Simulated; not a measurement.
**Structure relaxation of Rh₂Se**

The calculation used DFT PBE, scalar-relativistic, plane waves, PAW. Cutoff 420 eV, Γ-centred k mesh, Gaussian smearing, no spin polarisation in the final step.

Rh₂Se was placed on the CaC2 structure type (I4/mmm, No. 139), with Se in place of Ca, Rh in place of C, at a guessed volume.

```yaml
crystal:
  lattice:
    - [-2.02585, 2.02585, 3.32260]
    - [2.02585, -2.02585, 3.32260]
    - [2.02585, 2.02585, -3.32260]
  atoms:
    - { symbol: Rh, position: [0.59300, 0.59300, 0.00000] }
    - { symbol: Rh, position: [0.40700, 0.40700, 0.00000] }
    - { symbol: Se, position: [0.00000, 0.00000, 0.00000] }
```

Cell and atoms relax at zero pressure; the relaxation can't lower the symmetry of the start. After a coarse first stage the cell is made exact in the group found at 0.06 Å.

The zero of energy is the elements' standard structures at the same level; no fitted shifts are applied.

(1) What does it relax into?

(2) What are its volume, energy, density and gap?

Answers

(1) It keeps I4/mmm (No. 139), but not the shape of the type it started on. The result has the MoSi2 (C11b) structure. Conventional cell: a = 3.552 Å, c = 7.498 Å. Rh is coordinated by 1 Se at 2.40 Å, 5 Rh at 2.70–2.72 Å and 4 Se at 2.85 Å; Se is coordinated by 2 Rh at 2.40 Å and 8 Rh at 2.85 Å.

```
Rh Se
1.0
    -1.77607    1.77607    3.74889
     1.77607   -1.77607    3.74889
     1.77607    1.77607   -3.74889
Rh Se
2 1
Cartesian
  0.0000 0.0000 5.0982
  0.0000 0.0000 2.3995
  0.0000 0.0000 0.0000
```

(2) The volume per atom is 15.77 Å³ and the density is 10.00 g/cm³. The energy over the elements is 0.21 eV/atom and the gap on the 18×18×18 mesh is 0 eV (a metal).

The final run used a 18×18×18 mesh on its 3-atom cell and 0.10 eV smearing. For metals, differences of a few meV/atom aren't resolved. A structure relaxed within its symmetry needn't be a true minimum.

Cost: 3 runs of about 4.8 core-minutes in all, on Arm Neoverse V1 (shared hosts).